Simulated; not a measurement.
# Polarity and tunnelling in HfN/GaN/Sc, part 4 of 6

Wanted: the change of resistance of HfN/GaN/Sc with the barrier's polarity. The lower electrode is HfN rock salt(111), the upper one Sc hcp(0001); the barrier is GaN zinc blende(111) (whole bilayers). In the first transport cell, after relaxation, the nearest pair of electrode and barrier is Hf–N at 2.11 Å, along the normal, at the lower face and Sc–Ga at 3.10 Å, at a slant, at the upper one. All share a net of side 3.203 Å, which strains the lower electrode by +0.0 %, the upper one by -3.5 % and the barrier by -0.4 %, against typed lattice constants near PBE's. The first steps treat the bulk electrodes alone.

PBE DFT, plane waves, PAW files (the session's first sound run).

So far, transmission at the Fermi level (a spin, zone mean): step 5 (T(E) of the junction, polarity N face on the lower …) 0.00131.

**6. Conductance, polarity N face on the lower electrode, gap between the electrodes 13.26 Å**

Level of this step: PBE DFT, plane waves, PAW files; ballistic transmission by layer matching between semi-infinite leads.

The conductance needs T(E) within ten thermal energies of the Fermi level, on steps under 1.5 kT, and a finer mesh (30×30), since the current can rest on few wavevectors.

File input.yaml:

```yaml
crystal:
  lattice:
    - [3.203, 0.0, 0.0]
    - [-1.6015, 2.7738793683, 0.0]
    - [0.0, 0.0, 66.7724053534]
  atoms:
    - { symbol: Hf, position: [0.66666667, 0.33333333, 0.1048337253] }
    - { symbol: "N", position: [0.0, 0.0, 0.1245657987] }
    - { symbol: Hf, position: [0.33333333, 0.66666667, 0.1442978722] }
    - { symbol: "N", position: [0.66666667, 0.33333333, 0.1640299456] }
    - { symbol: Hf, position: [0.0, 0.0, 0.183762019] }
    - { symbol: "N", position: [0.33333333, 0.66666667, 0.2034940925] }
    - { symbol: Hf, position: [0.66666667, 0.33333333, 0.2232261659] }
    - { symbol: "N", position: [0.0, 0.0, 0.2429582393] }
    - { symbol: Hf, position: [0.33333333, 0.66666667, 0.2626903128] }
    - { symbol: "N", position: [0.66666667, 0.33333333, 0.2824223862] }
    - { symbol: Hf, position: [0.0, 0.0, 0.2996262268] }
    - { symbol: "N", position: [0.0, 0.0, 0.3312835974] }
    - { symbol: Ga, position: [0.33333333, 0.66666667, 0.3414829271] }
    - { symbol: "N", position: [0.33333333, 0.66666667, 0.370645375] }
    - { symbol: Ga, position: [0.66666667, 0.33333333, 0.3809927912] }
    - { symbol: "N", position: [0.66666667, 0.33333333, 0.4101037171] }
    - { symbol: Ga, position: [0.0, 0.0, 0.4204757605] }
    - { symbol: "N", position: [0.0, 0.0, 0.4496271557] }
    - { symbol: Ga, position: [0.33333333, 0.66666667, 0.4610489607] }
    - { symbol: Sc, position: [0.66666667, 0.33333333, 0.4982612882] }
    - { symbol: Sc, position: [0.0, 0.0, 0.537947613] }
    - { symbol: Sc, position: [0.66666667, 0.33333333, 0.5776385754] }
    - { symbol: Sc, position: [0.0, 0.0, 0.6173295378] }
    - { symbol: Sc, position: [0.66666667, 0.33333333, 0.6570205002] }
    - { symbol: Sc, position: [0.0, 0.0, 0.6967114626] }
    - { symbol: Sc, position: [0.66666667, 0.33333333, 0.736402425] }
    - { symbol: Sc, position: [0.0, 0.0, 0.7760933875] }
    - { symbol: Sc, position: [0.66666667, 0.33333333, 0.8157843499] }
    - { symbol: Sc, position: [0.0, 0.0, 0.8554753123] }
    - { symbol: Sc, position: [0.66666667, 0.33333333, 0.8951662747] }
kpoints:
  mp_grid: { grid: [12, 12, 1] }
scf:
  occupations: { method: fermi_dirac, width: 0.1 }
  max_iter: 150
hamiltonian:
  xc: pbe
output:
  transmission:
    kmesh: [30, 30]
    e_range: [-0.26, 0.27]
    de: 0.0375
    leads: [[4, 6], [24, 26]]
```

Started as:

```bash
$ dft run input.yaml --threads 4 --pin off --max-ram 10240MiB --backend cpu --events-out ev --progress --plain --runs-dir out
```

Numbers of over 12 decimals in the logs are rounded to 6 here.

The log of the run:

```text
[...]
Crystal: 30 atoms, lattice volume = 593.255 Å³
Basis set: ecut = 420 eV, 11755 PW (Γ)
Bands: 225, of which v1, the nominal top of the filled ones, is band 187 counted from 1 (186 counted from 0)
Symmetry: 6 space group operations
[...]
k-points: 19 of 144 (time reversal used)
[...]
SCF iter   1: F=—  HF=-136430.052314 eV  |F-HF|=—  |Δ(HF+E_count)|=         —  Δρ=2.45e-2  dr2=1.43e3  ethr=1.77e-3  ⟨swp⟩=7.6  Hψ=16984  notcnv=0  defer=2
[...]
SCF iter  12: F=-136428.065293 eV  HF=-136428.065293 eV  |F-HF|=1.25e-8  |Δ(HF+E_count)|=   1.14e-8  Δρ=7.85e-7  dr2=1.44e-8  ethr=2.67e-11  ⟨swp⟩=10.8  Hψ=14501  notcnv=0
SCF 1 converged in 12 iterations: F = -136428.065293 eV  dr2 = 1.44e-8
[...]
transmission: 443 of 4368 steps passed
transmission: 875 of 4368 steps passed
[...]
transmission: 4368 of 4368 steps passed
SCF converged after 12 iterations
Free energy (F): -136428.065293 eV
[...]
Internal energy: -136427.145971 eV  (E = F + TS)
E sigma→0 (E₀):  -136427.605632 eV
Entropy (-TS):   -0.919323 eV (-30.644 meV/atom)
Fermi energy:    10.674591 eV
[...]
--- Band table (eV; the first three rows and the last of 19) ---
  k-point 0: bands = [... 183 lower, 10.7569, 10.8219, 10.9391, 10.9690, 11.0320, 11.0320, 11.0520, 11.1885, ... 34 higher]
  k-point 1: bands = [... 183 lower, 10.7551, 10.8319, 10.8453, 10.8798, 10.9843, 11.0426, 11.1405, 11.1956, ... 34 higher]
  k-point 2: bands = [... 183 lower, 10.6320, 10.7263, 10.8296, 10.8635, 11.0445, 11.1897, 11.2385, 11.2653, ... 34 higher]
  k-point 18: bands = [... 183 lower, 10.3081, 10.3459, 10.3825, 10.4416, 10.4741, 10.6894, 10.7238, 10.7385, ... 34 higher]
--- Transmission ---
  basis      : 85 plane waves across, 48 finite elements along
  points     : 91, standing for a mesh of 30 x 30
  filling    : by the input's occupations and mesh, since the crystals that have channels conduct as metals do. If one of these is a semiconductor, that mesh has misplaced its level
[...]
filled         : 17.2 meV over the level at which it is neutral
    channels       : 1.373333e0 a spin
    conductance    : 1.1965e15 S/m² at 300 K; may be off by some 0.0 % by where its bands' edges are placed, 2.5 % from the k-mesh, 0.5 % from the distance to neutral
    slowest decay  : 0.2985 /Å at (0.3333, 0.3333)
[...]
filled         : 0.5 meV under the level at which it is neutral
    channels       : 1.406667e0 a spin
[...]
slowest decay  : 0.0095 /Å at (0.3333, 0.3000)
  junction   : crystal 0 to crystal 1, 14.76 to 41.85 Å
    transmission   : 1.493766e-3 a spin
    conductance    : 1.3091e12 S/m² at 300 K (1.2470e12 on every other point, 1.3492e12 on every other energy)
    error estimate : 3.1 % from the energy spacing and 0.2 % from band edges of the leads and from resonances (wavevectors taken as independent; lower de), 7.9 % from the k-mesh, 64.5 % from the steps of its leads' Hamiltonians or their offsets (lay more layers), 3.0 % from the distance to neutral
    resistance     : 7.6303e-1 Ω µm² beyond half of each lead's own
```

It took 5.8 min on 4 threads of Arm Neoverse V2, shared host; peak memory 3.8 GiB.

This step gave:

```
transmission at the Fermi level (a spin, zone mean) : 0.001494
channels of the lower lead                          : 1.373
channels of the upper lead                          : 1.407
ballistic conductance of the lower lead             : 1.20e15 S/m²
ballistic conductance of the upper lead             : 1.21e15 S/m²
junction conductance                                : 1.31e12 S/m²
error estimates by source, in the log's order       : 3.1, 0.2, 7.9, 64.5, 3 %
resistance-area product beyond the leads            : 0.7630 Ω um²
```

One spin. Transmission, zone mean against energy, zero at the Fermi level:

| energy (eV) | transmission, zone mean |
| --- | --- |
| -0.260 | 0.00143 |
| -0.223 | 0.00143 |
| -0.185 | 0.00137 |
| -0.147 | 0.00135 |
| -0.110 | 0.00133 |
| -0.072 | 0.00133 |
| -0.035 | 0.00138 |
| 0.003 | 0.00149 |
| 0.040 | 0.00157 |
| 0.077 | 0.00177 |
| 0.115 | 0.00200 |
| 0.152 | 0.00234 |
| 0.190 | 0.00206 |
| 0.228 | 0.00132 |
| 0.265 | 7.4e-4 |

One spin. Open channels, zone mean against energy, zero at the Fermi level:

| energy (eV) | lower lead | upper lead |
| --- | --- | --- |
| -0.260 | 1.23 | 0.994 |
| -0.223 | 1.27 | 1.08 |
| -0.185 | 1.29 | 1.17 |
| -0.147 | 1.29 | 1.22 |
| -0.110 | 1.31 | 1.29 |
| -0.072 | 1.36 | 1.33 |
| -0.035 | 1.35 | 1.41 |
| 0.003 | 1.37 | 1.41 |
| 0.040 | 1.39 | 1.35 |
| 0.077 | 1.42 | 1.33 |
| 0.115 | 1.43 | 1.29 |
| 0.152 | 1.43 | 1.2 |
| 0.190 | 1.45 | 0.88 |
| 0.228 | 1.47 | 0.667 |
| 0.265 | 1.47 | 0.581 |

Transmission over k1 and k2. At 0.0025 eV from the Fermi level.

Ten even steps from '_' (0.00 × 1e-3) to '@' (9.27 × 1e-3), each cell a mean:
```
____....::::__......__..::....____......____..__..____......
........::----__________----::..........__________________..
..::::::--++##..________..**++--::::::..____________________
....::--**@@@@==__________::%%@@##++--..__....____________..
::......--**##==..__________--**##++::____::::____________..
....________..::--::________::--::..________....::________..
....____________..::..______..::..____________....__________
......______________..__________..______________............
..::----::____________________________________..==--::......
....::--****::....______________________......==%%==::......
____....==@@%%----::..__________________..::--==@@##--....__
____....::++@@==::......__________________......==%%**::....
........::--++::__________________________________..==--::::
..........::::______________..__________..______________::::
..__________....____________..::..____........______________
::..________::....__________::--..______..::::..__________..
....__________......____..--++++::__________::==++==::____..
....____________....__..--**%%@@##::__________==@@@@**--::..
..____________________..::::--++##**..________::%%**==::::::
....__________________..........::----__________----::......
........____..__..____......____..::::..__........::::....__
____......__::....::__......______......__::....::........__
```
Columns: k1 (b1) from -0.5 to 0.467; rows upwards: k2 (b2) from -0.5 to 0.467.

G = 1.3e12 S/m² (1/G = 0.764 Ω µm²). The largest error estimate is 64 %, from the leads' potential steps. In the worse lead the potential repeats within 97 meV, which the program flags as too much for a lead, so G carries that doubt. By hand, Landauer's formula with T at one energy: G = (e²/h) ΣT / A = 3.874e-5 S × 0.00299 / 8.885 Å² = 1.3e12 S/m², with T summed over both spins. The printed value averages T over the Fermi window and is 1.0 times this.

**7. Relaxation, polarity Ga face on the lower electrode**

This step: PBE DFT, plane waves, PAW files.

System of this step: HfN/GaN/Sc. The cell holds 16 atoms: 6 N, 2 Hf, 4 Ga and 4 Sc. Cell: a = 3.203 Å, b = 3.203 Å, c = 41.266 Å, α = 90.0°, β = 90.0°, γ = 120.0°. Vacuum lies along c.

The new interface needs a relaxation of its own, since bond lengths at the faces set the dipole and the overlap. A short slab in vacuum serves: only the barrier and the layers next to it are taken over, and later cells can add or drop layers in the barrier's middle. The dipole correction removes the field that unlike faces would set up across the vacuum.

File input.yaml:

```yaml
crystal:
  lattice:
    - [3.203, 0.0, 0.0]
    - [-1.6015, 2.7738793683, 0.0]
    - [0.0, 0.0, 41.2659993447]
  atoms:
    - { symbol: "N", position: [0.0, 0.0, 0.1938642012] }
    - { symbol: Hf, position: [0.33333333, 0.66666667, 0.22555503] }
    - { symbol: "N", position: [0.66666667, 0.33333333, 0.2572458588] }
    - { symbol: Hf, position: [0.0, 0.0, 0.2889366875] }
    - { symbol: Ga, position: [0.33333333, 0.66666667, 0.3467956102] }
    - { symbol: "N", position: [0.0, 0.0, 0.3627599476] }
    - { symbol: Ga, position: [0.0, 0.0, 0.4106529598] }
    - { symbol: "N", position: [0.66666667, 0.33333333, 0.4266172972] }
    - { symbol: Ga, position: [0.66666667, 0.33333333, 0.4745103094] }
    - { symbol: "N", position: [0.33333333, 0.66666667, 0.4904746468] }
    - { symbol: Ga, position: [0.33333333, 0.66666667, 0.538367659] }
    - { symbol: "N", position: [0.0, 0.0, 0.5543319965] }
    - { symbol: Sc, position: [0.0, 0.0, 0.6139452383] }
    - { symbol: Sc, position: [0.33333333, 0.66666667, 0.6780087585] }
    - { symbol: Sc, position: [0.0, 0.0, 0.7420722786] }
    - { symbol: Sc, position: [0.33333333, 0.66666667, 0.8061357988] }
kpoints:
  mp_grid: { grid: [8, 8, 1] }
scf:
  occupations: { method: fermi_dirac, width: 0.1 }
  max_iter: 150
hamiltonian:
  xc: pbe
efield:
  axis: 3
  dipole_correction: true
relax:
  f_tol: 0.04
  max_steps: 90
output:
  forces: true
```

The log of the run:

```text
[...]
Crystal: 16 atoms, lattice volume = 366.637 Å³
Basis set: ecut = 420 eV, 7265 PW (Γ), exchange–correlation on 48×48×576 points (8 copies of the dense FFT grid, shifted against one another)
Bands: 107, of which v1, the nominal top of the filled ones, is band 89 counted from 1 (88 counted from 0)
Symmetry: 6 space group operations
[...]
k-points: 10 of 64 (time reversal used)
[...]
SCF iter   1: F=—  HF=-57427.467637 eV  |F-HF|=—  |Δ(HF+E_count)|=         —  Δρ=1.27e-2  dr2=2.58e1  ethr=1.77e-3  p=0.213 e·Å  D=1.05e-1 V/Å  ΔV_dip=-4.34 eV  dr2_dipole=3.08e1  V_vac-E_F(+/−)=3.57/7.88 eV  ⟨swp⟩=7.7  Hψ=4484  notcnv=0  defer=2
[...]
SCF iter  11: F=-57427.331090 eV  HF=-57427.331092 eV  |F-HF|=1.94e-6  |Δ(HF+E_count)|=   4.76e-5  Δρ=1.93e-5  dr2=2.35e-6  ethr=2.25e-8  p=0.212 e·Å  D=1.05e-1 V/Å  ΔV_dip=-4.32 eV  dr2_dipole=4.36e-7  V_vac-E_F(+/−)=3.76/8.08 eV  ⟨swp⟩=4.2  Hψ=4583  notcnv=0
[...]
SCF 1 converged in 11 iterations: F = -57427.331090 eV  dr2 = 2.35e-6
[...]
relax step   1: F+E_penalty+E_count = -57427.33109015 eV  Δ(F+E_penalty+E_count) = +0.000e0 eV  max|allowed force component| = 6.005e0 eV/Å  Δτ_max = 0.0000 Å  (11 SCF iters, dr2 threshold 4.00e-5 eV, accepted)
[...]
SCF iter   9: F=-57429.062367 eV  HF=-57429.062410 eV  |F-HF|=4.29e-5  |Δ(HF+E_count)|=   1.83e-5  Δρ=5.22e-5  dr2=2.98e-5  ethr=5.62e-8  p=0.177 e·Å  D=8.73e-2 V/Å  ΔV_dip=-3.60 eV  dr2_dipole=2.45e-5  V_vac-E_F(+/−)=3.75/7.35 eV  ⟨swp⟩=3.4  Hψ=4334  notcnv=0
[...]
SCF 2 converged in 9 iterations: F = -57429.062367 eV  dr2 = 2.98e-5
[...]
relax step   2: F+E_penalty+E_count = -57429.06236695 eV  Δ(F+E_penalty+E_count) = -1.731e0 eV  max|allowed force component| = 1.878e0 eV/Å  Δτ_max = 0.1948 Å  (9 SCF iters, dr2 threshold 1.00e-4 eV, accepted)
SCF iter   1: F=—  HF=-57429.835374 eV  |F-HF|=—  |Δ(HF+E_count)|=         —  Δρ=1.51e-2  dr2=1.25e1  ethr=3.10e-3  p=0.177 e·Å  D=8.73e-2 V/Å  ΔV_dip=-3.60 eV  dr2_dipole=5.25e0  V_vac-E_F(+/−)=3.66/7.27 eV  ⟨swp⟩=4.8  Hψ=2892  notcnv=0  defer=6
[...]
SCF iter  10: F=-57429.398400 eV  HF=-57429.398405 eV  |F-HF|=4.30e-6  |Δ(HF+E_count)|=   4.64e-6  Δρ=2.44e-5  dr2=7.35e-6  ethr=5.62e-8  p=0.091 e·Å  D=4.49e-2 V/Å  ΔV_dip=-1.85 eV  dr2_dipole=3.25e-10  V_vac-E_F(+/−)=3.74/5.59 eV  ⟨swp⟩=3.0  Hψ=3983  notcnv=0
[...]
SCF 3 converged in 10 iterations: F = -57429.398400 eV  dr2 = 7.35e-6
relax step   3: F+E_penalty+E_count = -57429.39840045 eV  Δ(F+E_penalty+E_count) = -3.360e-1 eV  max|allowed force component| = 9.510e-1 eV/Å  Δτ_max = 0.1980 Å  (10 SCF iters, dr2 threshold 1.00e-4 eV, accepted)
[...]
relax step   4: F+E_penalty+E_count = -57429.48295606 eV  Δ(F+E_penalty+E_count) = -8.456e-2 eV  max|allowed force component| = 3.000e-1 eV/Å  Δτ_max = 0.1950 Å  (8 SCF iters, dr2 threshold 8.85e-5 eV, accepted)
[...]
relax step   5: F+E_penalty+E_count = -57429.48930335 eV  Δ(F+E_penalty+E_count) = -6.347e-3 eV  max|allowed force component| = 3.530e-1 eV/Å  Δτ_max = 0.0821 Å  (9 SCF iters, dr2 threshold 8.96e-6 eV, accepted)
[...]
relax step   6: F+E_penalty+E_count = -57429.49837675 eV  Δ(F+E_penalty+E_count) = -9.073e-3 eV  max|allowed force component| = 4.735e-2 eV/Å  Δτ_max = 0.0407 Å  (9 SCF iters, dr2 threshold 1.24e-5 eV, accepted)
SCF iter   1: F=—  HF=-57429.498637 eV  |F-HF|=—  |Δ(HF+E_count)|=         —  Δρ=2.97e-4  dr2=3.39e-3  ethr=3.41e-5  p=0.119 e·Å  D=5.86e-2 V/Å  ΔV_dip=-2.42 eV  dr2_dipole=5.23e-4  V_vac-E_F(+/−)=3.74/6.16 eV  ⟨swp⟩=1.9  Hψ=1372  notcnv=0  defer=9
[...]
SCF iter   8: F=-57429.498514 eV  HF=-57429.498514 eV  |F-HF|=1.45e-9  |Δ(HF+E_count)|=   7.69e-8  Δρ=1.69e-6  dr2=3.44e-8  ethr=5.62e-11  p=0.119 e·Å  D=5.86e-2 V/Å  ΔV_dip=-2.42 eV  dr2_dipole=1.15e-8  V_vac-E_F(+/−)=3.74/6.16 eV  ⟨swp⟩=4.5  Hψ=3184  notcnv=0
[...]
SCF 7 converged in 8 iterations: F = -57429.498514 eV  dr2 = 3.44e-8
relax step   7: F+E_penalty+E_count = -57429.49851441 eV  Δ(F+E_penalty+E_count) = -1.377e-4 eV  max|allowed force component| = 1.198e-2 eV/Å  Δτ_max = 0.0041 Å  (8 SCF iters, accepted)
SCF converged after 8 iterations
Free energy (F): -57429.498514 eV
[...]
Internal energy: -57429.132702 eV  (E = F + TS)
E sigma→0 (E₀):  -57429.315608 eV
Entropy (-TS):   -0.365813 eV (-22.863 meV/atom)
Fermi energy:    6.384642 eV
Dipole field:    D = 0.058542 V/Å  (p = 0.118616 e·Å, saw-weighted, corrected)
Work function:   Φ+ = 3.7395 eV   Φ− = 6.1556 eV
[...]
--- Forces (eV/Å), atoms counted from 1 ---
  atom   1  N     -0.00000000     0.00000000    -0.00187320
  atom   2  Hf     0.00000000    -0.00000000    -0.00068042
  atom   3  N     -0.00000000     0.00000000    -0.00041405
  atom   4  Hf     0.00000000    -0.00000000     0.00160883
  atom   5  Ga     0.00000000    -0.00000000     0.00751754
  atom   6  N     -0.00000000     0.00000000    -0.00988285
  atom   7  Ga     0.00000000    -0.00000000     0.01198269
  atom   8  N     -0.00000000     0.00000000    -0.00543708
  atom   9  Ga     0.00000000    -0.00000000    -0.00661421
  atom  10  N     -0.00000000     0.00000000     0.00999867
  atom  11  Ga     0.00000000    -0.00000000    -0.01097626
  atom  12  N     -0.00000000     0.00000000     0.00929092
  atom  13  Sc    -0.00000000     0.00000000    -0.00596029
  atom  14  Sc     0.00000000    -0.00000000     0.00111674
  atom  15  Sc    -0.00000000     0.00000000    -0.00136569
  atom  16  Sc     0.00000000    -0.00000000     0.00172347
  max |Σ_I F_I| component: 3.48e-5 eV/Å
--- Relaxed structure (7 steps of the walk, 7 accepted, 0 SCFs on fresh bases) ---
  F+E_penalty+E_count = -57429.49851441 eV   max|allowed force component| = 1.198e-2 eV/Å
  atoms:
    - { symbol: N, position: [-3.932039882327349e-17, 3.628463274031431e-17, 0.203528] }
    - { symbol: Hf, position: [0.333333, 0.666667, 0.222972] }
    - { symbol: N, position: [0.666667, 0.333333, 0.263135] }
    - { symbol: Hf, position: [-3.9320398823273665e-17, 3.628463274031305e-17, 0.291602] }
    - { symbol: Ga, position: [0.333333, 0.666667, 0.347769] }
    - { symbol: N, position: [-3.93203988232735e-17, 3.6284632740314043e-17, 0.365327] }
[...]
- { symbol: N, position: [0.666667, 0.333333, 0.428933] }
    - { symbol: Ga, position: [0.666667, 0.333333, 0.476614] }
    - { symbol: N, position: [0.333333, 0.666667, 0.492671] }
    - { symbol: Ga, position: [0.333333, 0.666667, 0.540388] }
    - { symbol: N, position: [-3.9320398823273486e-17, 3.628463274031407e-17, 0.556398] }
    - { symbol: Sc, position: [-3.9320398823273486e-17, 3.628463274031407e-17, 0.606445] }
    - { symbol: Sc, position: [0.333333, 0.666667, 0.669990] }
    - { symbol: Sc, position: [-3.932039882327348e-17, 3.628463274031406e-17, 0.734530] }
    - { symbol: Sc, position: [0.333333, 0.666667, 0.797147] }
```

Run time: 76 s. Hardware: 4 threads; peak memory 1.2 GiB.

The steps of the relaxation:

| step | energy less that of the first step (eV) | largest force component (eV/Å) |
| --- | --- | --- |
| 1 | 0.0000 | 6.0047 |
| 2 | -1.7313 | 1.8779 |
| 3 | -2.0673 | 0.9510 |
| 4 | -2.1519 | 0.3000 |
| 5 | -2.1582 | 0.3530 |
| 6 | -2.1673 | 0.0473 |
| 7 | -2.1674 | 0.0120 |

Forces are held to the 6 operations that the run works with; a distortion that breaks them can't arise in this run.

The atoms that moved most (Å):

| atom | dx | dy | dz | length |
| --- | --- | --- | --- | --- |
| N1 | 0.000 | 0.000 | 0.399 | 0.399 |
| Sc16 | 0.000 | 0.000 | -0.371 | 0.371 |
| Sc14 | 0.000 | 0.000 | -0.331 | 0.331 |
| Sc15 | 0.000 | 0.000 | -0.311 | 0.311 |
| Sc13 | 0.000 | 0.000 | -0.309 | 0.309 |
| N3 | 0.000 | 0.000 | 0.243 | 0.243 |
| Hf4 | 0.000 | 0.000 | 0.110 | 0.110 |
| Hf2 | 0.000 | 0.000 | -0.107 | 0.107 |

Numbers from this step:

```yaml
free_energy: -57429.4985 eV
fermi_energy: 6.385 eV
```

The largest force component on a free atom ends at 0.012 eV/Å. At one or more of this run's solves the program warned of density in the dipole ramp over its bound, where dipole, forces and levels can be off.

(Part 4 of 6 ends here.)

[Logs are printed without paths, hosts, clocks, repeated set-up lines and the standing remarks that a program may print on its own settings, such as how far it seeks lower states.]

[Hosts, paths, dates, database ids (printed as entryN), source tags and the programs' standing remarks are cut or masked in the printed files.]
